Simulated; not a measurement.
# TlSbTe2 (ordering on rocksalt) from LDA to hybrids

All numbers come from an electronic-structure code. Simulation only: non-magnetic, and no claim that this is the phase found in nature.

The cell is an ordered 4-atom cell of TlSbTe2 on the rocksalt lattice (R-3m); cell and atoms were relaxed with r2SCAN. Space group R-3m (No. 166), trigonal; a = 4.469 Å, c = 23.710 Å in the conventional setting, 34.18 Å³ an atom. Around Tl lie 6 Te at 3.41 Å; around Sb lie 6 Te at 3.10 Å; around Te lie 3 Sb at 3.10 Å and 3 Tl at 3.41 Å.

```yaml
crystal:
  lattice:
    - [2.23456, 1.29012, 7.90317]
    - [-2.23456, 1.29012, 7.90317]
    - [0.00000, -2.58024, 7.90317]
  atoms:
    - { symbol: Tl, position: [0.00000, 0.00000, 0.00000] }
    - { symbol: Sb, position: [0.50000, 0.50000, 0.50000] }
    - { symbol: Te, position: [0.23920, 0.23920, 0.23920] }
    - { symbol: Te, position: [0.76080, 0.76080, 0.76080] }
```

Relaxed lattice by functional, symmetry kept:
```json
{"functional": "PBE", "k mesh": "6×6×6", "a (Å)": "4.503", "c (Å)": "23.766", "volume (Å³/atom)": "34.77"}
{"functional": "r2SCAN", "k mesh": "6×6×6", "a (Å)": "4.469", "c (Å)": "23.710", "volume (Å³/atom)": "34.18"}
{"functional": "PBEsol", "k mesh": "6×6×6", "a (Å)": "4.420", "c (Å)": "22.940", "volume (Å³/atom)": "32.34"}
{"functional": "LDA", "k mesh": "6×6×6", "a (Å)": "4.388", "c (Å)": "22.517", "volume (Å³/atom)": "31.29"}
{"functional": "HSE06", "k mesh": "4×4×4", "a (Å)": "4.443", "c (Å)": "23.709", "volume (Å³/atom)": "33.77"}
```

Gaps on the r2SCAN cell, each the least over its mesh and the special points:
```tsv
level	k mesh	gap (eV)	kind	edges	least direct gap (eV)	rough cost
LDA	6×6×6	0.10	direct	Γ	0.10	20 core-seconds
PBE	6×6×6	0.15	direct	Γ	0.15	30 core-seconds
PBE+SOC	6×6×6	0.09	direct	Γ	0.09	100 core-seconds
r2SCAN	6×6×6	0.31	direct	Γ	0.31	40 core-seconds
HSE06	4×4×4	0.41	direct	Γ	0.41	10 core-minutes
PBE0	4×4×4	0.90	direct	Γ	0.90	10 core-minutes
```
LDA, PBE, PBE+SOC, r2SCAN, HSE06: smearing of 0.02 eV; the others have fixed occupations.
Wave cutoffs: 420 eV, 500 eV (r2SCAN). Gaps under 0.1 eV (LDA, PBE+SOC) can't be told from a closed one: the bands may be in normal order or already inverted, which a gap's size doesn't show.
Costs come from shared machines and give only the order; PBE's includes the band path. The runs had 2 threads of Intel(R) Xeon(R) Processor @ 2.70GHz, with other jobs on the host.

With HSE06 the gap is 0.41 eV and direct, at Γ. Spin-orbit coupling changes the PBE gap by -0.06 eV, to 0.09 eV. With so small a gap spin-orbit coupling can invert the bands, which the size of the gap doesn't show: the edges may have crossed and parted again.

r2SCAN covers 61 % of the step from PBE to HSE06, while HSE06 needs about 15 times r2SCAN's cost (on a coarser mesh). Spin-orbit coupling changes the least gap by -0.06 eV, while at T the distance between the top filled and the lowest empty level goes from 1.89 to 1.34 eV: it reshapes the band edges, and can invert them, so it can't be left out. Among these functionals the gap stays direct.

Only the levels marked +SOC include spin-orbit coupling.
